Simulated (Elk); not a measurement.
# Pt: how far the settings move the result

Aim: repeat a run on Pt with other settings (lmaxapw 7, k mesh 4×4×4) and see what moves. The runs shown use Elk.

Computed with Elk 11.2.3 with local patches (DFT, PBEsol, all-electron APW+lo, core hole, Dirac cores, scalar-relativistic bands, unless a step's input says otherwise).

## Step 1: The starting structure

The structure is cubic, space group Fm-3m (No. 225). Conventional cell: a = 3.972 Å, b = 3.972 Å, c = 3.972 Å, α = 90.00°, β = 90.00°, γ = 90.00°. Around Pt (site symmetry m-3m) lie 12 Pt at 2.81 Å.

Coordinates:

```xyz
4
Lattice="3.9715 0.0000 0.0000 0.0000 3.9715 0.0000 0.0000 0.0000 3.9715" Properties=species:S:1:pos:R:3 pbc="T T T"
Pt    0.0000    0.0000    0.0000
Pt    1.9858    1.9858    0.0000
Pt    1.9858    0.0000    1.9858
Pt    0.0000    1.9858    1.9858
```

Elk's input and logs are in atomic units (hartree, bohr).

Atoms are numbered in the order of the input: Pt1, Pt2, Pt3, Pt4.

## Step 2: The reference run

File elk.in:

```
tasks
  0

xctype
  22

rgkmax
  7.0

gmaxvr
  12.0

lmaxapw
  8

lmaxo
  6

lmaxi
  3

nrmtscf
  1.5

nempty
  5

epspot
  1e-06

epsengy
  1e-05

maxscl
  120

lradstp
  4

swidth
  0.003

sppath
  './'

avec
  7.50513820397 0.00000000000 0.00000000000
  0.00000000000 7.50513820397 0.00000000000
  0.00000000000 0.00000000000 7.50513820397

atoms
  2
  'Pt_h1.in'
  1
  0.000000000000 0.000000000000 0.000000000000   0.000 0.000 0.000
  'Pt.in'
  3
  0.500000000000 0.500000000000 0.000000000000   0.000 0.000 0.000
  0.500000000000 0.000000000000 0.500000000000   0.000 0.000 0.000
  0.000000000000 0.500000000000 0.500000000000   0.000 0.000 0.000

ngridk
  7 7 7
```

File Pt_h1.in:

```
 'Pt_h1'    : spsymb
 'platinum'                                 : spname
  -78.0000    : spzn
   355605.4401                              : spmass
  0.226455E-06    2.5200    42.0382    700    : rminsp, rmt, rmaxsp, nrmt
  22                                        : nstsp
   1   0   1   2.00000  T    : nsp, lsp, ksp, occsp, spcore
   2   0   1   2.00000  T
   2   1   1   2.00000  T
   2   1   2   4.00000  T
   3   0   1   2.00000  T
   3   1   1   2.00000  T
   3   1   2   4.00000  T
   3   2   2   4.00000  T
   3   2   3   6.00000  T
   4   0   1   2.00000  T
   4   1   1   2.00000  T
   4   1   2   4.00000  T
   4   2   2   4.00000  T
   4   2   3   5.00000  T
   4   3   3   6.00000  F
   4   3   4   8.00000  F
   5   0   1   2.00000  T
   5   1   1   2.00000  F
   5   1   2   4.00000  F
   5   2   2   4.00000  F
   5   2   3   6.00000  F
   6   0   1   1.00000  F
   1                                        : apword
    0.1500   0  F                           : apwe0, apwdm, apwve
   0                                        : nlx
   7                                        : nlorb
   0   2                                    : lorbl, lorbord
    0.1500   0  F                           : lorbe0, lorbdm, lorbve
    0.1500   1  F
   1   2                                    : lorbl, lorbord
    0.1500   0  F                           : lorbe0, lorbdm, lorbve
    0.1500   1  F
   2   2                                    : lorbl, lorbord
    0.1500   0  F                           : lorbe0, lorbdm, lorbve
    0.1500   1  F
   3   2                                    : lorbl, lorbord
    0.1500   0  F                           : lorbe0, lorbdm, lorbve
    0.1500   1  F
   3   2                                    : lorbl, lorbord
    0.1500   0  F                           : lorbe0, lorbdm, lorbve
   -2.5235   0  T
   1   2                                    : lorbl, lorbord
    0.1500   0  F                           : lorbe0, lorbdm, lorbve
   -1.9151   0  T
   2   2                                    : lorbl, lorbord
    0.1500   0  F                           : lorbe0, lorbdm, lorbve
   -0.2143   0  T
```

File Pt.in:

```
 'Pt'                                       : spsymb
 'platinum'                                 : spname
  -78.0000                                  : spzn
   355605.4401                              : spmass
  0.226455E-06    2.5200    42.0382    700    : rminsp, rmt, rmaxsp, nrmt
  22                                        : nstsp
   1   0   1   2.00000  T                   : nsp, lsp, ksp, occsp, spcore
   2   0   1   2.00000  T
   2   1   1   2.00000  T
   2   1   2   4.00000  T
   3   0   1   2.00000  T
   3   1   1   2.00000  T
   3   1   2   4.00000  T
   3   2   2   4.00000  T
   3   2   3   6.00000  T
   4   0   1   2.00000  T
   4   1   1   2.00000  T
   4   1   2   4.00000  T
   4   2   2   4.00000  T
   4   2   3   6.00000  T
   4   3   3   6.00000  F
   4   3   4   8.00000  F
   5   0   1   2.00000  T
   5   1   1   2.00000  F
   5   1   2   4.00000  F
   5   2   2   4.00000  F
   5   2   3   5.00000  F
   6   0   1   1.00000  F
   1                                        : apword
    0.1500   0  F                           : apwe0, apwdm, apwve
   0                                        : nlx
   7                                        : nlorb
   0   2                                    : lorbl, lorbord
    0.1500   0  F                           : lorbe0, lorbdm, lorbve
    0.1500   1  F
   1   2                                    : lorbl, lorbord
    0.1500   0  F                           : lorbe0, lorbdm, lorbve
    0.1500   1  F
   2   2                                    : lorbl, lorbord
    0.1500   0  F                           : lorbe0, lorbdm, lorbve
    0.1500   1  F
   3   2                                    : lorbl, lorbord
    0.1500   0  F                           : lorbe0, lorbdm, lorbve
    0.1500   1  F
   3   2                                    : lorbl, lorbord
    0.1500   0  F                           : lorbe0, lorbdm, lorbve
   -2.5235   0  T
   1   2                                    : lorbl, lorbord
    0.1500   0  F                           : lorbe0, lorbdm, lorbve
   -1.9151   0  T
   2   2                                    : lorbl, lorbord
    0.1500   0  F                           : lorbe0, lorbdm, lorbve
   -0.2143   0  T
```

Started as:

```console
$ OMP_NUM_THREADS=1 elk
```

The last loop of INFO.OUT:

```text
┌──────────────────┐
│ Loop number : 20 │
└──────────────────┘

Energies :
 Fermi                       :     0.38261021196616
 sum of occupied eigenvalues :     -45330.698948189
 electron kinetic            :      84397.094390913
 core electron kinetic       :      81064.204573944
 Coulomb                     :     -156744.76136904
 Coulomb potential           :     -127873.77659034
 nuclear-nuclear             :     -7433.3876579994
 electron-nuclear            :     -170944.36965642
 Hartree                     :      21632.995945385
 Madelung                    :     -92807.873073867
 xc potential                :     -1854.0167487620
 exchange                    :     -1385.9788476321
 correlation                 :     -21.486442767620
 electron entropic           :    -0.27349264643535E-02
 total energy                :     -73755.135003450

Density of states at Fermi energy :    90.28516981
 (states/Hartree/unit cell)

Estimated indirect band gap :   0.2435550564E-02
 from k-point 2 to k-point 19
Estimated direct band gap   :   0.5258889755E-02
 at k-point 19

Charges :
 core                        :    191.0000000
 valence                     :    121.0000000
 interstitial                :    5.837625068
 muffin-tins (core leakage)
  species : 1 (Pt_h1)
   atom 1                    :    76.55218024     (  0.5305048410E-03)
  species : 2 (Pt)
   atom 1                    :    76.53673156     (  0.6766028348E-03)
   atom 2                    :    76.53673156     (  0.6766028348E-03)
   atom 3                    :    76.53673156     (  0.6766028348E-03)
 total in muffin-tins        :    306.1623749
 total calculated charge     :    311.9960445
 total charge                :    312.0000000
 error                       :   0.3955491116E-02

┌──────────────────────────────┐
│ Self-consistent loop stopped │
└──────────────────────────────┘

Warning : core states of species 1 leak from the muffin-tin :   0.5305048410E-03

Warning : core states of species 2 leak from the muffin-tin :   0.6766028348E-03

Wrote STATE.OUT
```

Run time: 22 s. Hardware: 1 thread of Intel Xeon 6975P-C (Granite Rapids), shared host; peak memory 0.08 GiB.

Read from it: no gap.

## Step 3: With lmaxapw 7, k mesh 4×4×4

elk.in, as its differences from that of step 2:

```diff
@@ -13,3 +13,3 @@
 lmaxapw
-  8
+  7
 
@@ -62,2 +62,2 @@
 ngridk
-  7 7 7
+  4 4 4
```

Pt_h1.in is that of step 2.

Pt.in is that of step 2.

Started as:

```console
$ OMP_NUM_THREADS=1 elk
```

On the terminal:

```text
┌─────────────────────────────────┐
│ Elk code version 11.2.3 started │
└─────────────────────────────────┘

Info(readinput): the functional depends on the density's gradient
 twice the muffin-tin radial points are taken where nrmtscf is not given

┌──────────────────┐
│ Current task : 0 │
└──────────────────┘

[...]

[...]

┌──────────────────┐
│ Elk code stopped │
└──────────────────┘
```

INFO.OUT:

```text
┌─────────────────────────┐
│ Elk code version 11.2.3 │
└─────────────────────────┘

All units are atomic (Hartree, Bohr, etc.)

┌─────────────────────────────────────────────────┐
│ Ground-state run starting from atomic densities │
└─────────────────────────────────────────────────┘

Lattice vectors :
   7.505138204       0.000000000       0.000000000
   0.000000000       7.505138204       0.000000000
   0.000000000       0.000000000       7.505138204

Reciprocal lattice vectors :
  0.8371844910       0.000000000       0.000000000
   0.000000000      0.8371844910       0.000000000
   0.000000000       0.000000000      0.8371844910

Unit cell volume      :    422.7426661
Brillouin zone volume :   0.5867640845

Muffin-tin inner radius fraction :   0.1000000000E-01

Nuclei treated as point charges

Species : 1 (Pt_h1)
 parameters loaded from : Pt_h1.in
 name : platinum
 nuclear charge    :   -78.00000000
 electronic charge :    78.00000000
 atomic mass :    355605.4401
 muffin-tin radius :    2.520000000
 number of radial points in muffin-tin :   1049
 inner part over the whole radius :   0.9718993493E-02
 number on inner part of muffin-tin    :    757
 approximate nuclear radius :   0.1029052813E-03
 number of mesh points to nuclear radius :    412
 atomic positions (lattice), magnetic fields (Cartesian) :
  1 :   0.00000000  0.00000000  0.00000000    0.00000000  0.00000000  0.00000000

Species : 2 (Pt)
 parameters loaded from : Pt.in
 name : platinum
 nuclear charge    :   -78.00000000
 electronic charge :    78.00000000
 atomic mass :    355605.4401
 muffin-tin radius :    2.520000000
 number of radial points in muffin-tin :   1049
 inner part over the whole radius :   0.9718993493E-02
 number on inner part of muffin-tin    :    757
 approximate nuclear radius :   0.1029052813E-03
 number of mesh points to nuclear radius :    412
 atomic positions (lattice), magnetic fields (Cartesian) :
  1 :   0.50000000  0.50000000  0.00000000    0.00000000  0.00000000  0.00000000
  2 :   0.50000000  0.00000000  0.50000000    0.00000000  0.00000000  0.00000000
  3 :   0.00000000  0.50000000  0.50000000    0.00000000  0.00000000  0.00000000

Total number of atoms per unit cell :    4
Total muffin-tin volume :    268.1329726
 ratio of muffin-tin to unit cell volume :   0.6342699570

Spin treatment :
 spin-unpolarised

Number of Bravais lattice symmetries :   48
Number of crystal symmetries         :   48
Crystal has inversion symmetry
Real symmetric eigensolver will be used

k-point grid :      4     4     4
k-point offset :    0.000000000       0.000000000       0.000000000
k-point set is reduced with full crystal symmetry group
Total number of k-points :       10

Muffin-tin radius times maximum |G+k| :    7.000000000
 using average radius
Maximum |G+k| for APW functions       :    2.777777778
Maximum (1/2)|G+k|²                   :    3.858024691
Maximum |G| for potential and density :    12.00000000
Constant for pseudocharge density :    8
 order of it for each species :   15  15
 order of it for pair densities of each species (exact exchange by exxq0 0: 15) :   10  10
Radial integration step length :    4

G-vector grid sizes :     30    30    30
Number of G-vectors :    12293

Maximum angular momentum used for
 APW functions            :    7
 outer part of muffin-tin :    6
 inner part of muffin-tin :    3

Total nuclear charge    :   -312.0000000
Total core charge       :    191.0000000
Total valence charge    :    121.0000000
Total excess charge     :    0.000000000
Total electronic charge :    312.0000000

Effective Wigner radius, rₛ :   0.6864532406

Number of empty states         :     20
Total number of valence states :     81
Total number of core states    :    192

Third-order local-orbitals added for an l without core states : T
Total number of local-orbitals :    152

Exchange-correlation functional :     22     0     0
 PBEsol, Phys. Rev. Lett. 100, 136406 (2008)
 gradient requirement :    1
 generalised gradient approximation (GGA)

Smearing type :    3
 Fermi-Dirac
Smearing width :   0.3000000000E-02
Effective electronic temperature (K) :    947.3250744

Mixing type :    3
 Broyden mixing, J. Phys. A: Math. Gen. 17, L317 (1984)

Kohn-Sham potential initialised from atomic data

┌──────────────────────────────┐
│ Self-consistent loop started │
└──────────────────────────────┘

┌─────────────────┐
│ Loop number : 1 │
└─────────────────┘

Energies :
 Fermi                       :     0.22422097070614
 sum of occupied eigenvalues :     -45364.327240460
 electron kinetic            :      84367.028319866
 core electron kinetic       :      81060.187608287
 Coulomb                     :     -156717.31904717
 Coulomb potential           :     -127900.60817957
 nuclear-nuclear             :     -7433.3876579994
 electron-nuclear            :     -170860.23337476
 Hartree                     :      21576.301985587
 Madelung                    :     -92767.014957390
 xc potential                :     -1830.7473807564
 exchange                    :     -1384.4868027581
 correlation                 :     -21.479789599946
 electron entropic           :    -0.50016317096944E-02
 total energy                :     -73756.262321299

Density of states at Fermi energy :    179.7964422
 (states/Hartree/unit cell)

Estimated indirect band gap :   0.1534422184E-02
 from k-point 7 to k-point 8
Estimated direct band gap   :   0.1194494863E-01
 at k-point 1

Charges :
 core                        :    191.0000000
 valence                     :    121.0000000
 interstitial                :    6.495011447
 muffin-tins (core leakage)
  species : 1 (Pt_h1)
   atom 1                    :    76.17696401     (  0.5882718179E-03)
  species : 2 (Pt)
   atom 1                    :    76.44267485     (  0.7448389830E-03)
   atom 2                    :    76.44267485     (  0.7448389830E-03)
   atom 3                    :    76.44267485     (  0.7448389830E-03)
 total in muffin-tins        :    305.5049886
 total calculated charge     :    311.9960754
 total charge                :    312.0000000
 error                       :   0.3924551419E-02

[... loops 2 to 19 left out ...]

┌──────────────────┐
│ Loop number : 20 │
└──────────────────┘

Energies :
 Fermi                       :     0.37493908276423
 sum of occupied eigenvalues :     -45331.149563043
 electron kinetic            :      84397.070482554
 core electron kinetic       :      81064.239222150
 Coulomb                     :     -156744.75649294
 Coulomb potential           :     -127874.23056092
 nuclear-nuclear             :     -7433.3876579994
 electron-nuclear            :     -170943.54349676
 Hartree                     :      21632.174661817
 Madelung                    :     -92807.641212478
 xc potential                :     -1853.9894846753
 exchange                    :     -1385.9581119619
 correlation                 :     -21.486727220080
 electron entropic           :    -0.54364588352791E-02
 total energy                :     -73755.136286026

Density of states at Fermi energy :    194.3626599
 (states/Hartree/unit cell)

Estimated indirect band gap :   0.3166743015E-02
 from k-point 4 to k-point 8
Estimated direct band gap   :   0.1260338576E-01
 at k-point 1

Charges :
 core                        :    191.0000000
 valence                     :    121.0000000
 interstitial                :    5.867269260
 muffin-tins (core leakage)
  species : 1 (Pt_h1)
   atom 1                    :    76.54894677     (  0.5292625247E-03)
  species : 2 (Pt)
   atom 1                    :    76.52792799     (  0.6745978391E-03)
   atom 2                    :    76.52792799     (  0.6745978391E-03)
   atom 3                    :    76.52792799     (  0.6745978391E-03)
 total in muffin-tins        :    306.1327307
 total calculated charge     :    311.9962942
 total charge                :    312.0000000
 error                       :   0.3705822556E-02

┌──────────────────────────────┐
│ Self-consistent loop stopped │
└──────────────────────────────┘

Warning : core states of species 1 leak from the muffin-tin :   0.5292625247E-03

Warning : core states of species 2 leak from the muffin-tin :   0.6745978391E-03

Wrote STATE.OUT
```

It took 14 s on 1 thread of Intel Xeon 6975P-C (Granite Rapids), shared host; peak memory 0.07 GiB.

This run gives: no gap.

## Step 4: Comparison

```
               run  total energy (Ha)  sphere charge Pt1 (e)
reference (PBEsol)        -73755.1350                 76.552
  changed (PBEsol)        -73755.1363                 76.549
```

## Step 5: What came out

```
                         quantity          value
           change of total energy  -8.7 meV/atom
largest change of a sphere charge        0.009 e
                              gap    none → none
```

In words: The total energy moves by -8.7 meV/atom. Sphere charges move by at most 0.009 e. More than one setting changed, so the shift can have more than one cause.
